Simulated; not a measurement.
# NiPt3: the cost of one run

Method: DFT PBE, scalar-relativistic, plane waves, PAW.

2 further runs of the same task are left out: 1 that didn't finish, 1 set aside as unsound or not needed.

### Step 1. The starting structure

Symmetry: P4/mmm, No. 123, tetragonal system. Conventional cell: a = 2.743 Å, b = 2.743 Å, c = 7.757 Å, α = 90.00°, β = 90.00°, γ = 90.00°. Ni (site symmetry 4/mmm) is surrounded by 8 Pt at 2.74 Å and 4 Ni at 2.74 Å. Pt (site symmetry 4mm) is surrounded by 4 Ni at 2.74 Å and 8 Pt at 2.74 Å. Around Pt (site symmetry 4/mmm) lie 12 Pt at 2.74 Å.

Structure file:

```
Ni Pt
1.0
     2.74265    0.00000    0.00000
     0.00000    2.74265    0.00000
     0.00000    0.00000    7.75738
Ni Pt
1 3
Cartesian
  0.0000 0.0000 0.0000
  1.3713 1.3713 1.9393
  0.0000 0.0000 3.8787
  1.3713 1.3713 5.8180
```

The start is an ordering of an alloy on its end members' structure types: elements ordered on the sites of the Rh type, Ni/Pt on Rh (P4/mmm, No. 123).

### Step 2. Probe: one point on a coarse mesh

File input.yaml:

```yaml
crystal:
  lattice:
    - [2.74264629, 0.0, 0.0]
    - [0.0, 2.74264629, 0.0]
    - [0.0, 0.0, 7.75737515]
  atoms:
    - { symbol: Ni, position: [0.0, 0.0, 0.0], spin: 2.0 }
    - { symbol: Pt, position: [0.5, 0.5, 0.25] }
    - { symbol: Pt, position: [0.0, 0.0, 0.5] }
    - { symbol: Pt, position: [0.5, 0.5, 0.75] }
basis:
  ecutwfc: 420
kpoints:
  mp_grid: { grid: [6, 6, 2] }
hamiltonian:
  xc: pbe
scf:
  occupations: { method: gaussian, width: 0.1 }
  lower_state_search: "off"
output:
  forces: true
  stress: true
  eigenvalues: true
  populations: true
magnetization:
  spin_polarized: true
```

Launch:

```
$ dft run input.yaml --threads 1 --pin off --max-ram 2560MiB --backend cpu --events-out ev --progress --plain --runs-dir out
```

**Question.** How long does this run take on 1 thread of AMD EPYC 9R45 (Zen 5), shared host, and how much memory does it need?

About 4.5 s, with a peak of 0.42 GiB.
